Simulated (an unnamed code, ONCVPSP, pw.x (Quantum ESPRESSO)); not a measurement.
# What a changed setting does to a pw.x run (bcc Fe)

Potential: optimised norm-conserving Vanderbilt (ONCV), ONCVPSP 4.0.1, PBE; core [Ne], reference 3s2 3p6 3d6 4s2; waves: 3s+4s: rc 1.60 bohr, ncon 3, nbas 7, qcut 6.5 1/bohr, 2 projectors; 3p: rc 0.95 bohr, ncon 4, nbas 9, qcut 9 1/bohr, 2 projectors, debl 3.1 Ha; 3d: rc 1.96 bohr, ncon 5, nbas 10, qcut 8.7 1/bohr, 1 projector; local part: polynomial inside 0.75 bohr (lpopt 1, dvloc0 3 Ha); core correction: Teter function, fcfact 4.5, rcfact 1.1.

The reference run (k-mesh 17³, cutoffs 150/600 Ry, Fermi–Dirac 0.01 Ry, mixing_beta 0.4, conv_thr 1e-9, no spin) gives 3.00 GPa at 10.545 Å³/atom, where all-electron LAPW gives 0.48 GPa. This run, with its own iteration cap, changes input_dft to sla+noc, a wrong or extreme entry chosen on purpose.

```
&control
  calculation='scf', prefix='x', pseudo_dir='./', outdir='./tmp', tstress=.true., disk_io='none'
/
&system
  ibrav=0, nat=1, ntyp=1, ecutwfc=150, ecutrho=600, nbnd=16,
  occupations='smearing', smearing='fd', degauss=0.01, input_dft='sla+noc'
/
&electrons
  conv_thr=1e-09, mixing_beta=0.4, electron_maxstep=70
/
ATOMIC_SPECIES
Fe 1.0 Fe.UPF
CELL_PARAMETERS angstrom
  -1.38142994 1.38142994 1.38142994
  1.38142994 -1.38142994 1.38142994
  1.38142994 1.38142994 -1.38142994
ATOMIC_POSITIONS crystal
Fe 0.0000 0.0000 0.0000
K_POINTS automatic
17 17 17 0 0 0
```

```bash
pw.x < Fe.scf.in > Fe.scf.out
```

Q: How does the run end?

A: It converges in 8 iterations; the free energy moves by +38.29 eV/atom and the pressure by -7.64 GPa. The functional is no longer that of the file, so the result is not meaningful.

```
Exchange-correlation= SLA+NOC
     Message from routine setup:
     using ibrav=0 with symmetry is DISCOURAGED, use correct ibrav instead
     lattice parameter (alat)  =       4.5216  a.u.
     unit-cell volume          =      71.1612 (a.u.)^3
     number of electrons       =        16.00
     number of Kohn-Sham states=           16
     kinetic-energy cutoff     =     150.0000  Ry
     charge density cutoff     =     600.0000  Ry
     scf convergence threshold =      1.0E-09
     Exchange-correlation= SLA+NOC
     number of k points=   165  Fermi-Dirac smearing, width (Ry)=  0.0100
     iteration #  1     ecut=   150.00 Ry     beta= 0.40
     total energy              =    -241.53148453 Ry
     estimated scf accuracy    <       0.11918572 Ry
     iteration #  2     ecut=   150.00 Ry     beta= 0.40
     total energy              =    -241.56045874 Ry
     estimated scf accuracy    <       0.00394296 Ry
     iteration #  3     ecut=   150.00 Ry     beta= 0.40
     total energy              =    -241.56119542 Ry
     estimated scf accuracy    <       0.00019688 Ry
     [... 2 iterations left out ...]
     iteration #  6     ecut=   150.00 Ry     beta= 0.40
     total energy              =    -241.56121025 Ry
     estimated scf accuracy    <       0.00000003 Ry
     iteration #  7     ecut=   150.00 Ry     beta= 0.40
     total energy              =    -241.56121025 Ry
     estimated scf accuracy    <          2.1E-09 Ry
     iteration #  8     ecut=   150.00 Ry     beta= 0.40
     the Fermi energy is    22.1582 ev
!    total energy              =    -241.56121025 Ry
     estimated scf accuracy    <          9.4E-11 Ry
     smearing contrib. (-TS)   =      -0.01331099 Ry
     The total energy is F=E-TS. E is the sum of the following terms:
     one-electron contribution =     -92.54313994 Ry
     hartree contribution      =      55.95937807 Ry
     xc contribution           =     -26.52416233 Ry
     ewald contribution        =    -178.43997507 Ry
     convergence has been achieved in   8 iterations
          total   stress  (Ry/bohr**3)                   (kbar)     P=      -46.43
     Message from routine punch:
     Nothing written, as per user request (disk_io='none')
```

The run took about 30 s on one core of a shared host (Intel(R) Xeon(R) 6975P-C, 192 threads, 378 GiB, load 57).

The version of Quantum ESPRESSO was 7.5.
